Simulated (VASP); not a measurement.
# Settings for Pt: density of states at the Fermi level

Pt, Fm-3m (no. 225), 1 atom in the cell. PBE, density of states on a second, denser mesh; PAW potentials Pt (PBE set). VASP 6.6.1.

Wanted: states at the Fermi level within 5 %; Fermi level on the dense mesh within 0.02 eV.

POSCAR:
```
Pt
1.0
    0.0000000000      1.9609000000      1.9609000000
    1.9609000000      0.0000000000      1.9609000000
    1.9609000000      1.9609000000      0.0000000000
Pt
1
Direct
    0.0000000000      0.0000000000      0.0000000000
```

The series start from KSPACING_OPT: 0.14; k mesh: 10 × 10 × 10; Cutoff ENCUT (eV): 400; NEDOS: 3001; KPOINTS_OPT_MODE: 1. Each series keeps the choices made before it, and each single choice may use up half of a tolerance.

## KSPACING_OPT

| KSPACING_OPT | States at the Fermi level (states/eV/atom) | Fermi level on the dense mesh (eV) | Time (s) |
|---|---|---|---|
| 0.4 | 1.659 | 11.256 | 3.7 |
| 0.28 | 2.112 | 11.233 | 4.2 |
| 0.2 | 1.975 | 11.250 | 5.6 |
| 0.14 | 2.069 | 11.256 | 8.8 |
| 0.1 | 2.045 | 11.261 | 17 |
| 0.075 | 2.032 | 11.263 | 34 |
| 0.06 (reference) | 2.026 | 11.264 | 69 |

Chosen: 0.14, the loosest value from which every tighter one stays within half of the tolerance.

## k mesh

| k mesh | States at the Fermi level (states/eV/atom) | Fermi level on the dense mesh (eV) | Time (s) |
|---|---|---|---|
| 5 × 5 × 5 | 2.074 | 11.239 | 8.3 |
| 7 × 7 × 7 | 2.066 | 11.286 | 7.8 |
| 8 × 8 × 8 | 2.065 | 11.224 | 8.2 |
| 10 × 10 × 10 | 2.069 | 11.256 | 8.8 |
| 13 × 13 × 13 (reference) | 2.067 | 11.251 | 10 |

Chosen: 10 × 10 × 10.

## Cutoff ENCUT (eV)

| Cutoff ENCUT (eV) | States at the Fermi level (states/eV/atom) | Fermi level on the dense mesh (eV) | Time (s) |
|---|---|---|---|
| 250 | 2.071 | 11.265 | 4.2 |
| 300 | 2.07 | 11.262 | 4.8 |
| 350 | 2.069 | 11.257 | 8.6 |
| 400 | 2.069 | 11.256 | 8.8 |
| 500 | 2.069 | 11.256 | 10 |
| 600 | 2.069 | 11.255 | 14 |
| 750 (reference) | 2.069 | 11.255 | 29 |

Chosen: 250.

## NEDOS

| NEDOS | States at the Fermi level (states/eV/atom) | Fermi level on the dense mesh (eV) | Time (s) |
|---|---|---|---|
| 301 | 2.197 | 11.269 | 4.7 |
| 1001 | 2.075 | 11.265 | 4.7 |
| 3001 | 2.071 | 11.265 | 4.2 |
| 9001 (reference) | 2.07 | 11.265 | 4.9 |

Chosen: 1001.

## KPOINTS_OPT_MODE

| KPOINTS_OPT_MODE | States at the Fermi level (states/eV/atom) | Fermi level on the dense mesh (eV) | Time (s) |
|---|---|---|---|
| 1 | 2.075 | 11.265 | 4.7 |
| 2 | 2.075 | 11.265 | 4.8 |

Chosen: 1; no other choice that stays within half of the tolerance saves 30 % of the time.

## All choices together

| Input | States at the Fermi level (states/eV/atom) | Fermi level on the dense mesh (eV) | Time (s) |
|---|---|---|---|
| program defaults, k points 0.5 per Å apart (naive) | 1.204 | 11.248 | 0.8 |
| chosen settings | 2.075 | 11.265 | 4.7 |
| reference settings throughout | 2.026 | 11.259 | 218 |

The tolerance is met.

## The input

INCAR:
```
SYSTEM = Pt
PREC = Accurate ; ENCUT = 250
EDIFF = 1E-6 ; ISMEAR = -5
SIGMA = 0.05 ; LASPH = .True.
LREAL = .False. ; ALGO = Normal
NELM = 120 ; LWAVE = .False.
LCHARG = .False. ; NBANDS = 13
KPAR = 2 ; GGA = PE
LMAXMIX = 4 ; NEDOS = 1001
KSPACING_OPT = 0.14 ; KPOINTS_OPT_MODE = 1
```

KPOINTS:
```
Automatic mesh
0
Gamma
  10 10 10
  0 0 0
```

Commands:
```
cat potpaw_PBE.64/Pt/POTCAR > POTCAR
mpirun -np 2 vasp_std > vasp.out
```

The chosen input took VASP 6.6.1 4.7 s on 2 cores (Intel Xeon Platinum 8124M @ 3.00GHz (Skylake/Cascade Lake)), a shared host.

## An input that fails: no diagonalisation on the second mesh

It runs to its end, but against the unchanged starting input it is off by 66 % in the states at the Fermi level, 22.619 eV in the Fermi level on the dense mesh.

Changes against the starting input:
```
- KPOINTS_OPT_MODE = 1
+ KPOINTS_OPT_MODE = 0
```
